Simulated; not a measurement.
The calculation used an electronic-structure code, DFT PBE, scalar-relativistic, plane waves, PAW. Settings: cutoff 420 eV, Γ-centred meshes spaced at most about 0.3 Å⁻¹, and about 0.25 Å⁻¹ or finer for metals (2π included), Gaussian smearing. No spin polarisation.

Each guess is relaxed in cell and atoms at zero pressure, on a coarse mesh first where it starts far from rest and then on a converged one. The steps can't lower the symmetry of the start, but it can rise. Energies are static (0 K, no zero-point motion).

Two unrelaxed guesses for In2SnTe3:

A.

Space group P4/mmm (No. 123). a = 6.304 Å, b = 6.304 Å, c = 5.394 Å, α = 90.00°, β = 90.00°, γ = 90.00°
| atom | site | symmetry | x | y | z |
| --- | --- | --- | --- | --- | --- |
| In | 1a | 4/mmm | 0.0000 | 0.0000 | 0.0000 |
| In | 1c | 4/mmm | 0.5000 | 0.5000 | 0.0000 |
| Sn | 1d | 4/mmm | 0.5000 | 0.5000 | 0.5000 |
| Te | 2f | mmm. | 0.0000 | 0.5000 | 0.0000 |
| Te | 1b | 4/mmm | 0.0000 | 0.0000 | 0.5000 |

B.

Space group P-4m2 (No. 115). a = 4.378 Å, b = 4.378 Å, c = 9.645 Å, α = 90.00°, β = 90.00°, γ = 90.00°
```json
{"atom": "In", "site": "2g", "symmetry": "2mm.", "x": "0.0000", "y": "0.5000", "z": "0.7315"}
{"atom": "Sn", "site": "1a", "symmetry": "-4m2", "x": "0.0000", "y": "0.0000", "z": "0.0000"}
{"atom": "Te", "site": "2g", "symmetry": "2mm.", "x": "0.0000", "y": "0.5000", "z": "0.3835"}
{"atom": "Te", "site": "1b", "symmetry": "-4m2", "x": "0.5000", "y": "0.5000", "z": "0.0000"}
```

Problem. Which guess leads to the lower structure, and by how much?

Solution. B ends lower, by 250 meV/atom. A: P4/mmm at 35.7 Å³/atom → P4/mmm at 35.4 Å³/atom; B: P-4m2 at 30.8 Å³/atom → P-4m2 at 33.3 Å³/atom. Counting Te atoms around In and Sn (those within 1.25 times the shortest such distance or 1.15 times the sum of covalent radii; the shortest distance is added where it is long for a bond; a slash parts the counts of unlike sites), the end of A has In 4/6, Sn 12 from 4.2 Å and the end of B has In 5, Sn 4. End of A. Conventional cell: a = 5.923 Å, c = 6.048 Å. In on its first site is surrounded by 6 Te at 2.96–3.02 Å; around Sn lie 2 In at 3.02 Å; Te on a site of symmetry mmm is surrounded by 4 In at 2.96 Å; 2 more sites not described. End of B. Conventional cell: a = 4.370 Å, c = 10.464 Å. Around In lie 5 Te at 3.05–3.13 Å; Sn has 4 Te at 3.09 Å; Te on a site of symmetry 2mm has 5 In at 3.05–3.13 Å; 1 more site not described.

Ends held by symmetry can be saddle points. Weakly bound directions are ill-defined at this level, which has no dispersion term (P-4m2), and this can change margins and order among such cells. Spin–orbit coupling, which can matter for Te, is left out.
